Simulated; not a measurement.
# The I–V curve of a Re/LiH/Ir junction, part 3 of 4

Wanted: I(V) for Re/LiH/Ir. The lower electrode is Re hcp(0001), the upper one Ir fcc(111); the barrier is LiH rock salt(111) (Li and Li faces). In the first transport cell, after relaxation, the nearest pair of electrode and barrier is Re–Li at 2.96 Å, at a slant, at the lower face and Ir–Li at 2.76 Å, at a slant, at the upper one. All share a net of side 2.77 Å, which strains the lower electrode by +0.0 %, the upper one by +1.2 % and the barrier by -2.3 %, against typed lattice constants near PBE's. The first steps treat the bulk electrodes alone.

PBE DFT, plane waves, PAW files (the session's first sound run).

So far. Step 4 (Relaxation): The largest force component on a free atom ends at 0.014 eV/Å. The work functions of the outer faces are 4.93 and 5.46 eV.

## (5) Current under bias

This step: PBE DFT, plane waves, PAW files; current against voltage, self-consistent between two reservoirs.

System of this step: Re/LiH/Ir. The cell holds 29 atoms: 11 Re, 4 Li, 3 H and 11 Ir. Its edges and angles: a = 2.770 Å, b = 2.770 Å, c = 70.237 Å, α = 90.0°, β = 90.0°, γ = 120.0°. Regions: left electrode, 11 atoms (11 Re); barrier, 7 atoms (4 Li and 3 H); right electrode, 11 atoms (11 Ir). Vacuum lies along c.

Under bias the potential drop changes the barrier, so density and potential are solved anew at each voltage between two reservoirs. The leads must hold the reservoirs as well as the screening charge.

File input.yaml:

```yaml
crystal:
  lattice:
    - [2.77, 0.0, 0.0]
    - [-1.385, 2.3988903685, 0.0]
    - [0.0, 0.0, 70.2374120734]
  atoms:
    - { symbol: Re, position: [0.33333333, 0.66666667, 0.0996619863] }
    - { symbol: Re, position: [0.0, 0.0, 0.1316039836] }
    - { symbol: Re, position: [0.33333333, 0.66666667, 0.163545981] }
    - { symbol: Re, position: [0.0, 0.0, 0.1954879783] }
    - { symbol: Re, position: [0.33333333, 0.66666667, 0.2274299756] }
    - { symbol: Re, position: [0.0, 0.0, 0.259371973] }
    - { symbol: Re, position: [0.33333333, 0.66666667, 0.2913139703] }
    - { symbol: Re, position: [0.0, 0.0, 0.3232559676] }
    - { symbol: Re, position: [0.33333333, 0.66666667, 0.355197965] }
    - { symbol: Re, position: [0.0, 0.0, 0.3871399623] }
    - { symbol: Re, position: [0.33333333, 0.66666667, 0.4173175063] }
    - { symbol: Li, position: [0.66666667, 0.33333333, 0.4527159312] }
    - { symbol: H, position: [0.0, 0.0, 0.468748226] }
    - { symbol: Li, position: [0.33333333, 0.66666667, 0.4860121701] }
    - { symbol: H, position: [0.66666667, 0.33333333, 0.5019232295] }
    - { symbol: Li, position: [0.0, 0.0, 0.5189588428] }
    - { symbol: H, position: [0.33333333, 0.66666667, 0.5350030345] }
    - { symbol: Li, position: [0.66666667, 0.33333333, 0.5521167384] }
    - { symbol: Ir, position: [0.0, 0.0, 0.5841942218] }
    - { symbol: Ir, position: [0.33333333, 0.66666667, 0.6155716443] }
    - { symbol: Ir, position: [0.66666667, 0.33333333, 0.647212352] }
    - { symbol: Ir, position: [0.0, 0.0, 0.6788530597] }
    - { symbol: Ir, position: [0.33333333, 0.66666667, 0.7104937674] }
    - { symbol: Ir, position: [0.66666667, 0.33333333, 0.7421344751] }
    - { symbol: Ir, position: [0.0, 0.0, 0.7737751829] }
    - { symbol: Ir, position: [0.33333333, 0.66666667, 0.8054158906] }
    - { symbol: Ir, position: [0.66666667, 0.33333333, 0.8370565983] }
    - { symbol: Ir, position: [0.0, 0.0, 0.868697306] }
    - { symbol: Ir, position: [0.33333333, 0.66666667, 0.9003380137] }
kpoints:
  mp_grid: { grid: [12, 12, 1] }
scf:
  occupations: { method: fermi_dirac, width: 0.1 }
  max_iter: 150
hamiltonian:
  xc: pbe
output:
  current_voltage:
    bias: [0.5, 1.5, -0.5, -1.5]
    kmesh: [24, 24]
    leads: [[4, 6], [23, 24]]
    electrode_ends: [10, 18]
  write_potential: true
  write_density: true
  volumetric_format: npy
  elf: true
```

Command:

```
$ dft run input.yaml --threads 4 --pin off --max-ram 16384MiB --backend cpu --events-out ev --progress --plain --runs-dir out
```

Numbers of over 12 decimals in the logs are rounded to 6 here.

The log of the run:

```text
[...]
Crystal: 29 atoms, lattice volume = 466.722 Å³
Basis set: ecut = 420 eV, 9175 PW (Γ)
Bands: 221, of which v1, the nominal top of the filled ones, is band 184 counted from 1 (183 counted from 0)
Symmetry: 6 space group operations
[...]
k-points: 19 of 144 (time reversal used)
[...]
SCF iter   1: F=—  HF=-251704.325183 eV  |F-HF|=—  |Δ(HF+E_count)|=         —  Δρ=1.83e-2  dr2=1.76e2  ethr=1.77e-3  ⟨swp⟩=7.1  Hψ=15871  notcnv=0  defer=25
[...]
SCF iter  10: F=-251703.679284 eV  HF=-251703.679284 eV  |F-HF|=8.53e-9  |Δ(HF+E_count)|=   3.34e-8  Δρ=1.19e-6  dr2=1.68e-8  ethr=2.72e-11  ⟨swp⟩=2.3  Hψ=7852  notcnv=0
SCF 1 converged in 10 iterations: F = -251703.679284 eV  dr2 = 1.68e-8
[...]
bias +0 V, iteration  1: dr2 4.14e-1 eV, mean Fermi level 16.2698 eV
bias +0 V, iteration  2: dr2 4.00e-3 eV, mean Fermi level 16.2716 eV
bias +0 V, iteration  3: dr2 1.01e-3 eV, mean Fermi level 16.2717 eV
bias +0 V, iteration  4: dr2 4.71e-5 eV, mean Fermi level 16.2722 eV
bias +0 V, iteration  5: dr2 2.71e-6 eV, mean Fermi level 16.2724 eV
bias +0 V, iteration  6: dr2 6.28e-7 eV, mean Fermi level 16.2725 eV
bias +0 V, iteration  7: dr2 6.78e-8 eV, mean Fermi level 16.2726 eV
bias +0.5 V, iteration  1: dr2 6.79e2 eV, mean Fermi level 16.2918 eV
bias +0.5 V, iteration  2: dr2 1.57e2 eV, mean Fermi level 16.2782 eV
bias +0.5 V, iteration  3: dr2 6.09e0 eV, mean Fermi level 16.2746 eV
bias +0.5 V, iteration  4: dr2 2.40e-2 eV, mean Fermi level 16.2716 eV
bias +0.5 V, iteration  5: dr2 9.57e-4 eV, mean Fermi level 16.2709 eV
bias +0.5 V, iteration  6: dr2 1.06e-4 eV, mean Fermi level 16.2706 eV
bias +0.5 V, iteration  7: dr2 7.61e-6 eV, mean Fermi level 16.2706 eV
bias +0.5 V, iteration  8: dr2 7.63e-7 eV, mean Fermi level 16.2706 eV
bias +0.5 V, iteration  9: dr2 1.32e-7 eV, mean Fermi level 16.2706 eV
bias +0.5 V, iteration 10: dr2 1.09e-8 eV, mean Fermi level 16.2706 eV
bias +1.5 V, iteration  1: dr2 6.90e2 eV, mean Fermi level 16.2882 eV
bias +1.5 V, iteration  2: dr2 2.00e2 eV, mean Fermi level 16.2759 eV
bias +1.5 V, iteration  3: dr2 1.39e1 eV, mean Fermi level 16.2806 eV
bias +1.5 V, iteration  4: dr2 1.90e-1 eV, mean Fermi level 16.2632 eV
bias +1.5 V, iteration  5: dr2 5.25e-3 eV, mean Fermi level 16.2635 eV
bias +1.5 V, iteration  6: dr2 1.65e-3 eV, mean Fermi level 16.2629 eV
bias +1.5 V, iteration  7: dr2 2.47e-4 eV, mean Fermi level 16.2631 eV
bias +1.5 V, iteration  8: dr2 6.91e-5 eV, mean Fermi level 16.2631 eV
bias +1.5 V, iteration  9: dr2 1.39e-5 eV, mean Fermi level 16.2631 eV
bias +1.5 V, iteration 10: dr2 1.54e-6 eV, mean Fermi level 16.2631 eV
bias +1.5 V, iteration 11: dr2 7.34e-8 eV, mean Fermi level 16.2631 eV
bias -0.5 V, iteration  1: dr2 7.69e-3 eV, mean Fermi level 16.2735 eV
bias -0.5 V, iteration  2: dr2 1.60e-3 eV, mean Fermi level 16.2737 eV
bias -0.5 V, iteration  3: dr2 3.67e-4 eV, mean Fermi level 16.2738 eV
bias -0.5 V, iteration  4: dr2 2.78e-5 eV, mean Fermi level 16.2736 eV
bias -0.5 V, iteration  5: dr2 1.27e-6 eV, mean Fermi level 16.2736 eV
bias -0.5 V, iteration  6: dr2 5.96e-7 eV, mean Fermi level 16.2735 eV
bias -0.5 V, iteration  7: dr2 1.15e-7 eV, mean Fermi level 16.2735 eV
bias -0.5 V, iteration  8: dr2 2.22e-8 eV, mean Fermi level 16.2735 eV
bias -1.5 V, iteration  1: dr2 9.29e2 eV, mean Fermi level 16.2577 eV
bias -1.5 V, iteration  2: dr2 3.38e0 eV, mean Fermi level 16.2707 eV
bias -1.5 V, iteration  3: dr2 1.24e0 eV, mean Fermi level 16.2668 eV
bias -1.5 V, iteration  4: dr2 2.92e-2 eV, mean Fermi level 16.2678 eV
bias -1.5 V, iteration  5: dr2 6.54e-4 eV, mean Fermi level 16.2684 eV
bias -1.5 V, iteration  6: dr2 1.58e-4 eV, mean Fermi level 16.2689 eV
bias -1.5 V, iteration  7: dr2 1.71e-5 eV, mean Fermi level 16.2690 eV
bias -1.5 V, iteration  8: dr2 9.63e-7 eV, mean Fermi level 16.2692 eV
bias -1.5 V, iteration  9: dr2 1.30e-6 eV, mean Fermi level 16.2692 eV
bias -1.5 V, iteration 10: dr2 6.44e-8 eV, mean Fermi level 16.2692 eV
transmission: 348 of 3416 steps passed
transmission: 684 of 3416 steps passed
[...]
transmission: 3416 of 3416 steps passed
WARN: The output density's exchange-correlation potential varies sharply where the density is thin. Do not read a vacuum level from v_tot or v_xc, or from such a field of the output density. On a cell that repeats whose density bears no net charge and no dipole along the vacuum's axis use v_es (v_loc + v_h of the components); under efield.dipole_correction with no amplitude use v_es + v_field, which holds any externa [...]
SCF converged after 10 iterations
Free energy (F): -251703.679284 eV
[...]
Internal energy: -251703.004955 eV  (E = F + TS)
E sigma→0 (E₀):  -251703.342120 eV
Entropy (-TS):   -0.674329 eV (-23.253 meV/atom)
Fermi energy:    16.266552 eV
[...]
--- Band table (eV; the first three rows and the last of 19) ---
  k-point 0: bands = [... 180 lower, 15.1333, 15.1591, 15.2281, 15.2281, 15.2478, 15.2478, 15.3806, 15.3806, ... 33 higher]
  k-point 1: bands = [... 180 lower, 15.1777, 15.2039, 15.2555, 15.2598, 15.2715, 15.3415, 15.3659, 15.4410, ... 33 higher]
  k-point 2: bands = [... 180 lower, 15.2852, 15.3048, 15.3641, 15.3862, 15.4522, 15.4850, 15.5112, 15.5775, ... 33 higher]
  k-point 18: bands = [... 180 lower, 16.4339, 16.4495, 16.4842, 16.6584, 16.6805, 16.7126, 16.7489, 16.8293, ... 33 higher]
--- Current–voltage curve ---
  leads      : [4, 6] from 7.00 to 27.19 and [23, 24] from 43.24 to 63.24 Å, reservoirs outside 19.85 and 50.51
  electrodes : end at 29.31 and 41.03 Å
  density    : 253 bands, filled at a thermal energy of 1.000e-1 eV; current at 300 K
  bias (V)   current (A)   every other point   every other energy   edges, levels   drop (V)   electrons moved   misfit (meV)   iterations
        +0      0.0000e0            0.0000e0             0.0000e0        0.0000e0     +0.000            0.00e0           63.0   7
      +0.5     2.6184e-7           2.6050e-7            2.6219e-7      4.8198e-10     +0.495           2.06e-3           64.6   10
      +1.5     4.7793e-7           3.8421e-7            4.7937e-7       4.0933e-9     +1.490           5.26e-3           67.0   11
      -0.5    -4.0435e-7          -4.0823e-7           -4.0449e-7      2.0948e-10     -0.496          -2.27e-3           60.4   8
      -1.5    -2.1620e-6          -1.7516e-6           -2.1663e-6       2.2380e-9     -1.482          -8.65e-3           56.6   10
  At 0 V the conductance is 7.7218e-7 S, 1.1621e13 S/m².
```

Elapsed: 33 min, on 4 threads of Arm Neoverse V1, shared host; peak memory 4.2 GiB.

Reading the cycles: dr2 is the Hartree energy of the density residual (eV), the measure of convergence; HF is the Harris–Foulkes estimate of the energy, which meets the free energy F at convergence.

Numbers from this step:

```
free energy              : -251703.6793 eV
Fermi energy             : 16.27 eV
conductance at zero bias : 1.16e13 S/m²
```

Checks by voltage:

```csv
bias (V),current density (ampere/m²),current on every other mesh point (ampere),drop across the junction (V),electrons moved,electrons in bound states,"misfit, lower lead (eV)","misfit, upper lead (eV)",iterations
-1.5,-3.25e13,-1.75e-6,-1.482,-0.008655,2.05e-4,0.05663,0.03274,10
-0.5,-6.09e12,-4.08e-7,-0.4963,-0.002272,6.50e-5,0.06039,0.03339,8
0,0,0,0,0,0,0.06296,0.03304,7
0.5,3.94e12,2.60e-7,0.4955,0.002061,7.84e-5,0.06465,0.03168,10
1.5,7.19e12,3.84e-7,1.49,0.005264,2.65e-4,0.06696,0.02907,11
```

Cell area 6.645 Å^2. Current through one cell against bias:

```
bias (V)  current through one cell (μA)
   -1.50                          -2.16
   -0.50                         -0.404
    0.00                              0
    0.50                          0.262
    1.50                          0.478
```

Bias 0 V. Transmission and channels, zone mean against energy, zero at the mean Fermi level:

```
energy (eV)  transmission  channels, left  channels, right
     -0.259       0.00978            1.37             1.45
     -0.233        0.0100            1.41             1.45
     -0.207       0.00966            1.44             1.51
     -0.181       0.00880            1.42             1.51
     -0.155       0.00937            1.38             1.53
     -0.129       0.00858            1.30             1.58
     -0.103        0.0132            1.32             1.58
     -0.078       0.00963            1.30             1.57
     -0.052       0.00740            1.22             1.58
     -0.026       0.00826            1.25             1.62
      0.000        0.0100            1.31             1.63
      0.026        0.0122            1.30             1.61
      0.052        0.0125            1.32             1.59
      0.078       0.00724            1.29             1.65
      0.103       0.00630            1.27             1.65
      0.129       0.00691            1.28             1.67
      0.155        0.0103            1.28             1.70
      0.181       0.00856            1.31             1.72
      0.207        0.0121            1.35             1.74
      0.233       0.00690            1.32             1.71
      0.259        0.0196            1.30             1.76
```

Bias 1.5 V. Table of transmission and channels, zone mean by energy, zero at the mean Fermi level:

```csv
energy (eV),transmission,"channels, left","channels, right"
-1.034,0.00225,1.36,1.45
-0.957,0.00365,1.27,1.51
-0.879,0.00771,1.33,1.58
-0.827,0.00438,1.35,1.58
-0.750,0.00289,1.42,1.63
-0.672,0.00244,1.36,1.65
-0.595,0.00220,1.44,1.69
-0.543,0.00271,1.43,1.72
-0.465,0.00170,1.46,1.74
-0.388,0.00141,1.52,1.69
-0.310,0.00210,1.39,1.82
-0.259,0.00143,1.41,1.87
-0.181,0.00204,1.47,2.06
-0.103,0.00398,1.59,2.02
-0.026,0.00410,1.72,2.09
0.000,0.00395,1.68,2.02
0.026,0.00459,1.64,1.97
0.052,0.00923,1.56,1.94
0.103,0.00446,1.54,1.82
0.181,0.00341,1.47,1.54
0.259,0.00393,1.55,1.43
0.310,0.00567,1.50,1.35
0.388,0.00493,1.44,1.24
0.465,0.00503,1.39,1.14
0.543,0.00508,1.44,1.07
0.595,0.00587,1.38,0.870
0.620,0.0219,1.27,0.818
0.672,0.00608,1.30,0.677
0.750,0.00979,1.29,0.672
0.827,0.00999,1.25,0.693
0.879,0.0300,1.29,0.714
0.957,0.0210,1.35,0.740
1.034,0.0393,1.35,0.75
```

Bias -1.5 V. The transmission and channels, zone mean by energy, zero at the mean Fermi level:

```
energy (eV)  transmission  channels, left  channels, right
     -1.034       0.00272            1.37             1.77
     -0.982       0.00289            1.40             1.74
     -0.931       0.00311            1.40             1.76
     -0.879       0.00335            1.32             1.84
     -0.801       0.00940            1.22             1.84
     -0.750       0.00590            1.30             1.83
     -0.698       0.00863            1.30             1.74
     -0.646       0.00385            1.25             1.65
     -0.595       0.00264            1.32             1.65
     -0.543       0.00283            1.33             1.61
     -0.465       0.00805            1.32             1.61
     -0.414        0.0144            1.30             1.58
     -0.362       0.00740            1.27             1.57
     -0.310       0.00459            1.30             1.57
     -0.259        0.0121            1.36             1.53
     -0.207       0.00821            1.26             1.55
     -0.129        0.0118            1.31              1.5
     -0.078        0.0251            1.31             1.45
     -0.026        0.0159            1.25             1.44
      0.000        0.0142            1.25             1.46
      0.026        0.0138            1.24             1.45
      0.078        0.0137            1.26             1.48
      0.129        0.0151            1.24             1.55
      0.207        0.0207            1.17             1.57
      0.259        0.0388            1.15             1.57
      0.310        0.0236            1.22             1.50
      0.362        0.0240            1.22             1.46
      0.414        0.0307            1.22             1.46
      0.465        0.0326            1.15             1.45
      0.543        0.0360            1.14             1.51
      0.595        0.0473            1.17             1.53
      0.646        0.0449            1.15             1.58
      0.698        0.0356            1.06             1.60
      0.750        0.0366            1.04             1.61
      0.801        0.0346            1.03             1.62
      0.879        0.0370            1.19             1.71
      0.931        0.0321            1.18             1.72
      0.982        0.0250            1.14             1.71
      1.034        0.0207            1.14             1.69
```

Table of Hartree potential energy less that at 0 V, planar mean by z:

```csv
z (Å),0.5 V (eV),1.5 V (eV),-0.5 V (eV),-1.5 V (eV)
0,0.00109,0.00112,-0.00326,-0.0198
5,0.231,0.692,-0.233,-0.707
10,0.248,0.741,-0.249,-0.754
15,0.247,0.740,-0.248,-0.749
20,0.247,0.738,-0.247,-0.747
25,0.247,0.738,-0.248,-0.746
30,0.246,0.737,-0.245,-0.723
35,0.00764,0.0588,-0.00106,0.0501
40,-0.253,-0.771,0.250,0.729
45,-0.250,-0.757,0.248,0.732
50,-0.249,-0.754,0.250,0.739
55,-0.251,-0.757,0.250,0.743
60,-0.252,-0.759,0.251,0.746
65,-0.240,-0.719,0.237,0.704
70,-0.0103,-0.0330,0.00806,0.0143
```

Electrostatic potential energy in the ca plane at fractional y = 0.667, with atoms of Re and Li and H and Ir within 0.2 Å of it. With pseudopotentials it is smooth inside the atoms' cores, unlike the true potential.

Values in eV, 5 rows by 16 columns, each cell a mean:
```
 -9  15  12  15  -8   6  13  15  17  13  17  17  17  15  14  16
  1  12  -5  12   1   9   0   6  17  15  17  14  16  16  16  17
 14   0 -44   0  14  12 -35 -22  16  17  16  -4  10  17  15   8
 15  -3 -48  -4  15  12 -40 -27  16  17  16 -10   8  17  13   1
  6   9 -19   9   6  11 -12  -3  17  15  17  10  15  16  16  17
```
Columns run along c (16.0 Å, from fractional 0.32 to 0.55 of the cell; values clipped at the 3rd and 97th percentile), rows up along a (2.8 Å). Atoms in or near the plane, at fractional coordinates: Re at (0.36, 0.33), Re at (0.42, 0.33), Li at (0.49, 0.33), H at (0.54, 0.33).

Valence density in the ca plane at fractional y = 0.667, with atoms of Re and Li and H and Ir within 0.2 Å of it. It is the smooth field of the valence electrons, not physical close to the nuclei.

Ten steps, logarithmic in the rise over the least value, from '0' (0.0 e/Å³) to '9' (6.7 e/Å³), each cell a mean:
```
66433344333566543344321100112210012211100000
66433344333566543344321100112210012211000000
55434566533455444566432100011110111110011211
44335798743344445788742100000014521100013432
33346999853333346999852100000048961000124653
33346999853333346999852100000048961000124653
44345799753344445799742100000015631000023432
55434566543455444566532100011110111110011221
```
Columns run along c (16.0 Å, from fractional 0.32 to 0.55 of the cell), rows up along a (2.8 Å). Atoms in or near the plane, at fractional coordinates: Re at (0.36, 0.33), Re at (0.42, 0.33), Li at (0.49, 0.33), H at (0.54, 0.33).

ELF in the ca plane at fractional y = 0.667, with atoms of Re and Li and H and Ir within 0.2 Å of it. It is the smooth field of the valence electrons, not physical close to the nuclei.

Ten even steps from '0' (0.19 × 1e-1) to '9' (9.99 × 1e-1), each cell a mean:
```
01687412688300012100023234322223222234323234
01687412688300012100023234322223222234323234
01565100366300367510023223222233322223322223
01221031022103899951123222222356632222222222
00000398100016999982122232222464652222211122
00100398100016999982122222222464652222211122
01221042012103899961123222222356642222221222
01464100255200478610023233222234322223222223
```
Columns run along c (16.0 Å, from fractional 0.45 to 0.68 of the cell), rows up along a (2.8 Å). Atoms in or near the plane, at fractional coordinates: Li at (0.49, 0.33), H at (0.54, 0.33), Ir at (0.62, 0.33).

All 5 points reached self-consistency. On every other mesh point the currents change by up to 20 %. The leads' potential repeats within 67 meV, on the large side, so longer leads could move the currents.

(Part 3 of 4 ends here.)

[Logs are printed without paths, hosts, clocks, repeated set-up lines and the standing remarks that a program may print on its own settings, such as how far it seeks lower states.]

[Hosts, paths, dates, database ids (printed as entryN), source tags and the programs' standing remarks are cut or masked in the printed files.]
